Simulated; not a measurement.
Theory: DFT PBE, scalar-relativistic, plane waves, PAW. All cells share a 420 eV cutoff and Γ-centred k meshes spaced at most about 0.3 Å⁻¹ (about 0.25 or finer for metals, 2π included). No spin polarisation.

Temperature and zero-point effects are left out.

Question: Order these relaxed structures of ZrPdSe4 by energy, lowest first, with the energy over the lowest of them.
A. Space group I4/mmm (No. 139), tetragonal, a = 7.693 Å, c = 5.152 Å. Around Zr lie 2 Pd at 2.58 Å, 8 Se at 3.53 Å and 8 Se at 4.11 Å; Pd has 4 Se at 2.41 Å and 2 Zr at 2.58 Å; Se is surrounded by 1 Pd at 2.41 Å.
B. Space group F-43m (No. 216), cubic, a = 7.869 Å. Zr is surrounded by 12 Se at 3.26 Å and 4 Pd at 3.41 Å; around Pd lie 12 Se at 3.26 Å and 4 Zr at 3.41 Å; Se is surrounded by 6 Se at 2.78 Å, 3 Pd at 3.26 Å and 3 Zr at 3.26 Å.
C. Space group P-6m2 (No. 187), hexagonal, a = 5.267 Å, c = 5.351 Å. Zr has 3 Pd at 3.04 Å and 9 Se at 3.04–3.07 Å; Pd has 3 Zr at 3.04 Å, 3 Se at 3.04 Å and 12 Se at 3.75 Å; Se on a site of symmetry -6m2 has 3 Zr at 3.04 Å, 3 Pd at 3.04 Å and 6 Se at 3.09 Å; around Se on a site of symmetry mm2 lie 4 Se at 2.60–2.67 Å, 2 Zr at 3.07 Å and 2 Se at 3.09 Å.

Answer: C (0 meV/atom), A (350 meV/atom), B (382 meV/atom). Counting Se atoms around Pd and Zr (those within 1.25 times the shortest such distance or 1.15 times the sum of covalent radii; a plus sign parts nearer from farther groups; the shortest distance is added where it exceeds 1.18 times the sum of covalent radii): C has Zr 9, Pd 3+12; A has Zr 8+8 from 3.5 Å, Pd 4; B has Zr 12, Pd 12 from 3.3 Å. C holds Se–Se nets (shortest 2.60 Å) (bonds between like non-metal atoms; other contacts aren't counted). All come from invented guesses. The lowest form computed isn't among them: it has space group I422 (No. 97), 20.2 Å³/atom and lies 0.52 eV/atom below the best shown. Even the lowest of the cells shown lies +0.04 eV/atom against the elements.

Cells relaxed within their symmetry can be saddle points. Some structure types and database cells were kept out of the candidates from the start, so a known form may be missing.
